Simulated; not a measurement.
A relaxation of cell and atoms of rocksalt CdS with a PAW code, at the level r2SCAN+rVV10. It starts from the PBEsol minimum.

input.yaml:
```yaml
crystal:
  lattice:
    - [0.0, 2.6986524376, 2.6986524376]
    - [2.6986524376, 0.0, 2.6986524376]
    - [2.6986524376, 2.6986524376, 0.0]
  atoms:
    - { symbol: Cd, position: [0.0, 0.0, 0.0] }
    - { symbol: S, position: [0.5, 0.5, 0.5] }
kpoints:
  mp_grid: { grid: [8, 8, 8] }
hamiltonian:
  xc: r2scan
  dispersion: rvv10
scf:
  occupations: { method: fermi_dirac, width: 0.03 }
relax:
  f_tol: 0.01
  cell: {}
  max_steps: 120
output:
  write_density: true
  write_potential: true
  elf: true
  volumetric_format: npy
```

Run as `dft run input.yaml --threads 2 --pin off --max-ram 2211MiB --backend cpu --events-out ev --progress --plain --runs-dir out`. Wall time 15 s on 2 threads of Arm Neoverse N1, with other jobs on the host, load about 0.5 per core; peak host memory 0.47 GiB.

Question: What does the program print?

Answer: Abridged output:
```
Pseudopotential: Cd, paw, valence charge 20, recommended cutoff 500 eV (meta_gga)
Pseudopotential: S, paw, valence charge 6, recommended cutoff 500 eV (meta_gga)
Functional definition: r2SCAN+rVV10
Crystal: 2 atoms, lattice volume = 39.307 Å³
Basis set: ecut = 500 eV, 965 PW (Γ)
Bands: 17, of which v1, the nominal top of the filled ones, is band 13 counted from 1 (12 counted from 0)
Symmetry: 48 space group operations
Space group: Fm-3m (ITA 225)
k-points: 29 of 512
rVV10 density: all electrons in the spheres
relax step 1: F+E_penalty+E_count = -9173.08711982 eV  P = +1.536 GPa  Ω = 39.307 Å³
relax step 2: F+E_penalty+E_count = -9173.08907775 eV  P = -0.741 GPa  Ω = 40.334 Å³
relax step 3: F+E_penalty+E_count = -9173.09003063 eV  P = -0.023 GPa  Ω = 39.994 Å³
relax step 4: F+E_penalty+E_count = -9173.09030200 eV  P = -0.017 GPa  Ω = 39.994 Å³  (SCF on a basis re-selected at this cell)
SCF converged after 5 iterations
Free energy (F): -9173.090302 eV
Fermi energy:    10.224254 eV
--- Stress (GPa, compression-positive) ---
       -0.016533       0.000000       0.000000
        0.000000      -0.016533       0.000000
        0.000000       0.000000      -0.016533
  P = ⅓ Tr σ = -0.0165 GPa (-0.165 kbar)
--- Relaxed structure (3 steps of the walk, 3 accepted, 1 SCFs on fresh bases) ---
  F+E_penalty+E_count = -9173.09030200 eV
  cell:  # Å, volume = 39.9939 Å³
    - [0.000000, 2.714281, 2.714281]
    - [2.714281, 0.000000, 2.714281]
    - [2.714281, 2.714281, 0.000000]
  atoms:
    - { symbol: Cd, position: [0.000000, 0.000000, 0.000000] }
    - { symbol: S, position: [0.500000, 0.500000, 0.500000] }
```
The trailing digits, and the zero of the energies, depend on the potentials and thresholds.

Planar averages along the third cell vector, from rho_z.tsv and v_z.tsv (valence density with its augmentation; electrostatic potential energy of an electron, of which only differences have a meaning):
```
z (Å)  ρ (e/Å³)  v_es (eV)
 0.00     1.650       5.63
 0.24     1.426       5.96
 0.48     0.942       6.77
 0.72     0.529       7.69
 0.96     0.343       8.24
 1.20     0.315       7.83
 1.44     0.328       6.90
 1.68     0.330       6.38
 2.04     0.327       6.28
 2.28     0.331       6.57
 2.52     0.322       7.36
 2.76     0.318       8.16
 3.00     0.409       8.06
 3.24     0.710       7.23
 3.48     1.194       6.33
 3.72     1.590       5.72
```

In 3 steps the volume changed by +1.7 %; between the first SCF and the last, each on a basis chosen for its cell, the energy fell by 1.6 meV an atom. Final cell: space group Fm-3m (No. 225), cubic; a = 5.429 Å in the conventional setting, 20.00 Å³ an atom. Cd is surrounded by 6 S at 2.71 Å; S is surrounded by 6 Cd at 2.71 Å.

No spin polarisation. The prototype was imposed, so other structures may be more stable.
